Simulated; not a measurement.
Method: DFT PBE, scalar-relativistic, plane waves, PAW, and for the lanthanide a 4f-in-core norm-conserving potential. All cells share a 690 eV cutoff and Γ-centred k meshes spaced at most about 0.3 Å⁻¹ (about 0.25 or finer for metals, 2π included). No spin polarisation.

Temperature and zero-point effects are left out.

Compare these two cells of TbHgB4, each relaxed at this level.

1.

```xyz
6
Lattice="-1.5863 2.9010 4.1304 1.5863 -2.9010 4.1304 1.5863 2.9010 -4.1304" Properties=species:S:1:pos:R:3 pbc="T T T"
Tb    1.5863    0.0000    0.0000
B     1.5863    1.8377    2.0994
B     0.0000    1.0634    6.2298
B     0.0000    1.0634    2.0310
B     1.5863    1.8377   -2.0994
Hg    0.0000    0.0000    4.1304
```

2.

```xyz
6
Lattice="-1.6088 2.6544 4.2090 1.6088 -2.6544 4.2090 1.6088 2.6544 -4.2090" Properties=species:S:1:pos:R:3 pbc="T T T"
Tb    0.0000    0.0000    4.2090
B     1.6088   -0.9692    2.2485
B     1.6088    0.9692    2.2485
B     0.0000    3.6236    1.9605
B     0.0000    1.6853    1.9605
Hg    0.0000    0.0000    0.0000
```

Question: Which is lower in energy, and by how much?

Answer: Cell 2 is lower, by 102 meV/atom. Cell 1 has space group Immm (No. 71), 12.7 Å³/atom and no gap on its mesh; cell 2 has space group Immm (No. 71), 12.0 Å³/atom and no gap. Counting B atoms around Hg and Tb (those within 1.25 times the shortest such distance or 1.15 times the sum of covalent radii; a plus sign parts nearer from farther groups; the shortest distance is added where it is long for a bond), cell 1 has Tb 12, Hg 4 and cell 2 has Tb 12, Hg 4+8 from 2.6 Å. Cell 1 holds B–B chains (shortest 1.77 Å); cell 2 holds B–B nets (shortest 1.78 Å). The denser one is the lower, and pressure would at first widen the difference. In cell 1, Tb is surrounded by 12 B at 2.79 Å, 2 Hg at 2.90 Å and 2 Tb at 3.17 Å; B has 2 B at 1.77 Å, 1 B at 2.13 Å, 1 Hg at 2.35 Å and 3 Tb at 2.79 Å; around Hg lie 4 B at 2.35 Å and 2 Tb at 2.90 Å. In cell 2, around Tb lie 12 B at 2.71–2.81 Å and 4 Hg at 3.10 Å; B has 2 B at 1.78 Å, 1 B at 1.94 Å, 1 Hg at 2.59 Å, 3 Tb at 2.71–2.81 Å and 2 Hg at 2.93 Å; Hg is surrounded by 4 B at 2.59 Å, 8 B at 2.93 Å and 4 Tb at 3.10 Å. Both come from invented guesses.

These runs have no spin–orbit coupling, which can matter for Hg. Cells relaxed within their symmetry can be saddle points.

The lanthanide is trivalent by construction, without f bands, f moments or other valences.
